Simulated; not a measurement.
Trial structure of Hf3ZrSe8, not yet relaxed:

```cif
data_structure
_symmetry_space_group_name_H-M 'P-3m1'
_symmetry_Int_Tables_number 164
_cell_length_a 3.7670
_cell_length_b 3.7670
_cell_length_c 24.5655
_cell_angle_alpha 90.000
_cell_angle_beta 90.000
_cell_angle_gamma 120.000
_cell_volume 301.88
loop_
_atom_site_label
_atom_site_type_symbol
_atom_site_symmetry_multiplicity
_atom_site_Wyckoff_symbol
_atom_site_fract_x
_atom_site_fract_y
_atom_site_fract_z
_atom_site_occupancy
Zr1 Zr 1 b 0.00000 0.00000 0.50000 1
Hf1 Hf 1 a 0.00000 0.00000 0.00000 1
Hf2 Hf 2 c 0.00000 0.00000 0.25000 1
Se1 Se 2 d 0.33333 0.66667 0.06250 1
Se2 Se 2 d 0.33333 0.66667 0.31250 1
Se3 Se 2 d 0.33333 0.66667 0.56250 1
Se4 Se 2 d 0.33333 0.66667 0.81250 1
```

These are results of DFT PBE, scalar-relativistic, plane waves, PAW, not measurements. Plane waves to 420 eV, a k mesh through Γ of 6×6×1 on the computed 12-atom cell and Gaussian smearing (0.10 eV); no spin polarisation.

Formation energies are uncorrected and refer to the elements' standard structures at the same level.

Question: What does a single point on this coarse mesh give?

Answer: The pressure is 3.1 GPa (the mean over three directions, positive in compression), the largest force is 0.54 eV/Å, and the energy is −1.32 eV/atom against the elements. The shortest distance is 2.66 Å.

Question: How much does it gain on relaxing, and where does it end?

Answer: Relaxing gains under 0.03 eV/atom in 14 ionic steps and ends at −1.346 eV/atom on the finer mesh. The symmetry stays P-3m1 (No. 164). The volume per atom grows by 14.8 %, from 25.2 to 28.9 Å³. The shortest distance goes from 2.66 Å (Hf–Se and Zr–Se) to 2.69 Å (Hf–Se). The ratio c/a of the conventional cell changes by a factor of 1.14. Conventional cell: a = 3.779 Å, c = 28.016 Å. Around Zr lie 6 Se at 2.70 Å; Hf on a site of symmetry -3m has 6 Se at 2.69 Å; around Se on its first site lie 3 Hf at 2.69 Å; 4 more sites not described.

The last run used a 12×12×2 mesh (in the run's order of axes) for its 12-atom cell and Gaussian smearing of 0.02 eV. No dispersion correction is applied, so the spacing and binding between layers, chains or molecules are poorly described. These runs have no spin–orbit coupling, which can matter for Hf. The reference form of Se is held partly by dispersion forces, which this level lacks. The relaxation can't lower the symmetry of the start. Symmetry constrained the relaxation, so the result can be a saddle point.

Wall times with 12 atoms in the input, where recorded: PBE single point, 16 s; PBE cell relaxation (2 runs), 2.7 to 16 min each. They ran on one thread of Arm Neoverse V2. Launch command: `dft run input.yaml --threads 1 --pin off --max-ram 2560MiB --backend cpu --events-out ev --progress --plain --runs-dir out`. The times give a sense of scale, and aren't a controlled comparison. The hosts were shared with other jobs. The program was a development build.
